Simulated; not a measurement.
Theory: DFT PBE, scalar-relativistic, plane waves, PAW. All cells share a 420 eV cutoff and Γ-centred k meshes spaced at most about 0.3 Å⁻¹ (2π included). Spin is collinear in cells that carry moments; the others ran without spin or lost their moments.

All energies are static (0 K, no zero-point motion).

Question: Which of these relaxed structures of ScAgC6N6 is the lowest in energy?
1. (no moments) Space group C2/m (No. 12), monoclinic, a = 10.821 Å, b = 10.822 Å, c = 8.120 Å, β = 131.3°. Around Sc lie 6 N at 2.14–2.23 Å; Ag has 4 C at 2.02 Å; C on a site of symmetry m is surrounded by 1 N at 1.18 Å; N on a site of symmetry m has 1 C at 1.18 Å and 1 Sc at 2.14 Å; 4 more sites not described.
2. (parallel moments up to 0.9 μB) Space group Fm-3m (No. 225), cubic, a = 11.320 Å. Sc is surrounded by 6 C at 2.33 Å; around Ag lie 6 N at 2.17 Å; C has 1 N at 1.17 Å and 1 Sc at 2.33 Å; N is surrounded by 1 C at 1.17 Å and 1 Ag at 2.17 Å.
3. (parallel moments up to 0.7 μB) Space group Fm-3m (No. 225), cubic, a = 11.162 Å. Sc is surrounded by 6 N at 2.20 Å; Ag has 6 C at 2.22 Å; C is surrounded by 1 N at 1.17 Å and 1 Ag at 2.22 Å; N is surrounded by 1 C at 1.17 Å and 1 Sc at 2.20 Å.

Answer: 1. The next of these, cell 3, lies 45 meV/atom higher. Origin: cell 1, invented, then shaken at random and relaxed again; cell 2 and cell 3, invented. Shaken at random and relaxed again, cell 3 falls into cell 1, 45 meV/atom lower, so it is a saddle point or a shallow minimum. Even the lowest of the cells shown lies +0.33 eV/atom against the elements.

Another magnetic order may lie lower. Cells without such a test can be saddle points. Some structure types and database cells were kept out of the candidates from the start, so a known form may be missing.
